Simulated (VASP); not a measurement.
# Li₇H₈: saddle point by the improved dimer method

Li₇H₈, defect, 15 atoms in the cell. PBE, improved dimer method; PAW potentials Li_sv, H (PBE set).

Path: a Li atom hops into a neighbouring Li vacancy; Atoms free in the vibrations (from 0): 0, 10, 12, 13, 14.

## Input

INCAR.step1:
```
PREC = Accurate ; ENCUT = 500
EDIFF = 1E-7 ; ISMEAR = 0
SIGMA = 0.05 ; LREAL = F
LASPH = T ; NELM = 100
ALGO = Normal ; LWAVE = F
LCHARG = F ; ISYM = 0
KPAR = 4 ; IBRION = 2
NSW = 100 ; ISIF = 2
EDIFFG = -0.005 ; POTIM = 0.5
```

INCAR.step2, as INCAR.step1 but for:
```
- EDIFF = 1E-7
- EDIFFG = -0.005
+ EDIFF = 1E-6
+ EDIFFG = -0.02
```

INCAR.step3, as INCAR.step2 but for:
```
- IBRION = 2
- NSW = 100
- ISIF = 2
- POTIM = 0.5
+ IBRION = 44
+ NSW = 300
```

INCAR.step4, as INCAR.step3 but for:
```
- EDIFF = 1E-6
- IBRION = 44
- NSW = 300
- EDIFFG = -0.02
+ EDIFF = 1E-7
+ IBRION = 5
+ NFREE = 2
+ POTIM = 0.015
+ NSW = 1
```

KPOINTS:
```
k-points
0
Gamma
  3 3 3
```

POSCAR.step1:
```
Li7H8
1.0
    0.0000000000      4.0735000000      4.0735000000
    4.0735000000      0.0000000000      4.0735000000
    4.0735000000      4.0735000000      0.0000000000
Li H
7 8
Direct
    0.0000000000      0.0000000000      0.5000000000
    0.0000000000      0.5000000000      0.0000000000
    0.0000000000      0.5000000000      0.5000000000
    0.5000000000      0.0000000000      0.0000000000
    0.5000000000      0.0000000000      0.5000000000
    0.5000000000      0.5000000000      0.0000000000
    0.5000000000      0.5000000000      0.5000000000
    0.2500000000      0.2500000000      0.2500000000
    0.2500000000      0.2500000000      0.7500000000
    0.2500000000      0.7500000000      0.2500000000
    0.2500000000      0.7500000000      0.7500000000
    0.7500000000      0.2500000000      0.2500000000
    0.7500000000      0.2500000000      0.7500000000
    0.7500000000      0.7500000000      0.2500000000
    0.7500000000      0.7500000000      0.7500000000
```

POSCAR.step2:
```
Li7H8
1.0
    0.0000000000      4.0735000000      4.0735000000
    4.0735000000      0.0000000000      4.0735000000
    4.0735000000      4.0735000000      0.0000000000
Li H
7 8
Direct
    0.0000000000      0.0000000000      0.0000000000
    0.0000000000      0.5000000000      0.0000000000
    0.0000000000      0.5000000000      0.5000000000
    0.5000000000      0.0000000000      0.0000000000
    0.5000000000      0.0000000000      0.5000000000
    0.5000000000      0.5000000000      0.0000000000
    0.5000000000      0.5000000000      0.5000000000
    0.2500000000      0.2500000000      0.2500000000
    0.2500000000      0.2500000000      0.7500000000
    0.2500000000      0.7500000000      0.2500000000
    0.2500000000      0.7500000000      0.7500000000
    0.7500000000      0.2500000000      0.2500000000
    0.7500000000      0.2500000000      0.7500000000
    0.7500000000      0.7500000000      0.2500000000
    0.7500000000      0.7500000000      0.7500000000
```

POSCAR.step3:
```
Li7H8                                   
1.0
    0.0000000000      4.0735000000      4.0735000000
    4.0735000000      0.0000000000      4.0735000000
    4.0735000000      4.0735000000      0.0000000000
Li H
7 8
Direct
    0.9898048774      0.0122478640      0.7314114003
    0.9991534926      0.4899493227     -0.0140929761
    0.0028535198      0.5026948414      0.4746476482
    0.4823226041      1.0061494971     -0.0025606695
    0.5056989674     -0.0010406941      0.4782903347
    0.5014406809      0.4973883269      0.9952168733
    0.4971061307      0.5030127398      0.4736036240
    0.2537602858      0.2586639961      0.2319279256
    0.2636500297      0.2600890571      0.7220346048
    0.2617781456      0.7431427251      0.2324396481
    0.3056540756      0.6986785773      0.7268792136
    0.7411599306      0.2621304108      0.2361644528
    0.7052496577      0.2900390907      0.7298580653
    0.7493684415      0.7398327961      0.2350075380
    0.7410540796      0.7441694487      0.7366605526

    0.6782622235      0.6782617410     -0.0000000842
   -0.0484473313     -0.0484470673      0.0000000659
   -0.0484475524     -0.0484473558     -0.0000001094
   -0.0484470429     -0.0484474551     -0.0000004316
   -0.0484473142     -0.0484474235      0.0000003791
   -0.0484471464     -0.0484474552      0.0000000482
   -0.0484471702     -0.0484469200     -0.0000001081
   -0.0484472703     -0.0484469528      0.0343995043
   -0.0484475923     -0.0484474515     -0.0344030823
   -0.0828471426     -0.0828504141     -0.0000005083
   -0.0140441887     -0.0140477299      0.0000006620
   -0.0828505180     -0.0828467264     -0.0000005702
   -0.0140474603     -0.0140441023      0.0000004603
   -0.0484470680     -0.0484470828      0.0344032510
   -0.0484474258     -0.0484476042     -0.0343994769
```

POSCAR.step4:
```
Li7H8
1.0
    0.0000000000      4.0735000000      4.0735000000
    4.0735000000      0.0000000000      4.0735000000
    4.0735000000      4.0735000000      0.0000000000
Li H
7 8
Selective dynamics
Direct
    0.9992369122      0.9995862338      0.7332762649  T T T
    0.9936403637      0.4628608140      0.0045104788  F F F
    0.0064762908      0.5370771253      0.4609204900  F F F
    0.4627041009      0.9943934728      0.0043569620  F F F
    0.5359089800      0.0067174757      0.4612632327  F F F
    0.4998613049      0.5003095546      0.9860005267  F F F
    0.4998387826      0.5005884894      0.4793479822  F F F
    0.2435813800      0.2447451383      0.2539359630  F F F
    0.2439143178      0.2447005692      0.7230988568  F F F
    0.2778322353      0.7229434472      0.2324432000  F F F
    0.3014180230      0.7019693386      0.7309668397  T T T
    0.7222549735      0.2779882771      0.2327775452  F F F
    0.6997204928      0.2998858421      0.7326991892  T T T
    0.7569064679      0.7566239548      0.2100938225  T T T
    0.7567602936      0.7567582668      0.7417968821  T T T
```

POSCAR.step5:
```
Li7H8
1.0
    0.0000000000      4.0735000000      4.0735000000
    4.0735000000      0.0000000000      4.0735000000
    4.0735000000      4.0735000000      0.0000000000
Li H
7 8
Selective dynamics
Direct
    0.9999999939      0.0000000193      0.5000000191  T T T
    0.9999999729      0.4999999915      0.0000000163  F F F
    0.0000000784      0.4999999821      0.4999999948  F F F
    0.5000000172      0.9999999746      0.0000000133  F F F
    0.5000000103      0.0000000072      0.4999999804  F F F
    0.5000000292      0.4999999796      0.9999999886  F F F
    0.5000000075      0.4999999985      0.4999999573  F F F
    0.2500000110      0.2500000178      0.2500000041  F F F
    0.2618352674      0.2618352966      0.7381649300  F F F
    0.2618352633      0.7381649358      0.2618352591  F F F
    0.2618350463      0.7381647406      0.7381647408  T T T
    0.7381649209      0.2618352759      0.2618352708  F F F
    0.7381647259      0.2618350706      0.7381647350  T T T
    0.7381646900      0.7381647372      0.2618350803  T T T
    0.7499999659      0.7499999725      0.7500000102  T T T
```

Commands (each step's output is kept before the next begins):
```
cat potpaw_PBE.64/Li_sv/POTCAR potpaw_PBE.64/H/POTCAR > POTCAR
cp INCAR.step1 INCAR
cp POSCAR.step1 POSCAR
mpirun -np 4 vasp_std > vasp.out
cp INCAR.step2 INCAR
cp POSCAR.step2 POSCAR
mpirun -np 4 vasp_std > vasp.out
# the block under the positions in POSCAR is the starting axis: the straight line between the two relaxed ends
cp INCAR.step3 INCAR
cp POSCAR.step3 POSCAR
mpirun -np 4 vasp_std > vasp.out
# POSCAR: the saddle point
cp INCAR.step4 INCAR
cp POSCAR.step4 POSCAR
mpirun -np 4 vasp_std > vasp.out
# POSCAR: the relaxed minimum
cp POSCAR.step5 POSCAR
mpirun -np 4 vasp_std > vasp.out
```

## Result

- Barrier (eV): 0.493
- Barrier with zero-point energies (eV): 0.473
- Imaginary frequency (cm⁻¹): 201
- Imaginary modes at the saddle: 1
- Attempt frequency (THz): 26.8
- Force evaluations of the dimer: 37
- Largest force left (eV/Å): 0.0191

Vibrations (cm⁻¹; a negative value is imaginary):

| Mode | Minimum | Saddle |
|---|---|---|
| 1 | 934 | 1215 |
| 2 | 845 | 1174 |
| 3 | 844 | 871 |
| 4 | 819 | 865 |
| 5 | 796 | 865 |
| 6 | 796 | 796 |
| 7 | 709 | 727 |
| 8 | 708 | 698 |
| 9 | 691 | 691 |
| 10 | 649 | 548 |
| 11 | 640 | 381 |
| 12 | 639 | 326 |
| 13 | 331 | 320 |
| 14 | 314 | 169 |
| 15 | 258 | -201 |

Harmonic rate, classical:

| Temperature (K) | Jumps per second |
|---|---|
| 300 | 1.4e+05 |
| 600 | 1.9e+09 |
| 900 | 4.6e+10 |

The cell is LiH (16 atoms) with one Li atom missing.

Limits: the cell holds 15 atoms, so the vacancy or interstitial meets its own images and the barrier isn't that of a lone defect; the attempt frequency counts five atoms alone, the hopping one and four around it, while all others are held.

VASP 6.6.1 took 474 s on 4 cores (Intel Xeon 6975P-C (Granite Rapids)), a shared host.
